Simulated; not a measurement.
Put YInC6N6 in Fm-3m (No. 225): Y on 4b; In on 4a; C on 24e; N on 24e. The guess for YInC6N6 was made by a generator: cyanide-bridged rock-salt net of two metals, 0 guest cations a cell.

All numbers below come from DFT PBE, scalar-relativistic, plane waves, PAW. Cutoff 420 eV, Γ-centred mesh, Gaussian smearing, no spin polarisation.

The zero of energy is the elements' standard structures at the same level (N₂ as a molecule); no fitted shifts are applied.

Question: Predict the relaxed structure.

Answer:

Space group Fm-3m (No. 225). a = 11.736 Å, b = 11.736 Å, c = 11.736 Å, α = 90.00°, β = 90.00°, γ = 90.00°
```
atom  site  symmetry       x       y       z
   Y    4b      m-3m  0.5000  0.0000  0.0000
  In    4a      m-3m  0.0000  0.0000  0.0000
   C   24e      4m.m  0.1987  0.0000  0.0000
   N   24e      4m.m  0.2981  0.0000  0.0000
```

Y is surrounded by 6 N at 2.37 Å; In is surrounded by 6 C at 2.33 Å; around C lie 1 N at 1.17 Å and 1 In at 2.33 Å; around N lie 1 C at 1.17 Å and 1 Y at 2.37 Å. Another local minimum with the same sites may exist.

Question: Where does its energy lie, and is it a metal?

Answer: The energy over the elements is +0.093 eV/atom and the gap on the 4×4×4 mesh of the 14-atom cell is 4.46 eV. The separate elements lie lower, so it is unstable against them.

The last run used Gaussian smearing of 0.02 eV. Kohn–Sham gaps at this level usually fall short of measured ones. The reference form of C is held partly by dispersion forces, which this level lacks. A structure relaxed within its symmetry needn't be a true minimum.

Wall time of the runs with 14 atoms in the input, where recorded: PBE single point, 3.1 s; PBE cell relaxation (2 runs), 18 to 29 s each. They ran on one thread of AMD EPYC 9R45 (Zen 5). Launch command: `dft run input.yaml --threads 1 --pin off --max-ram 2560MiB --backend cpu --events-out ev --progress --plain --runs-dir out`. The times give a sense of scale, and aren't a controlled comparison. The hosts were shared with other jobs. The program was a development build.
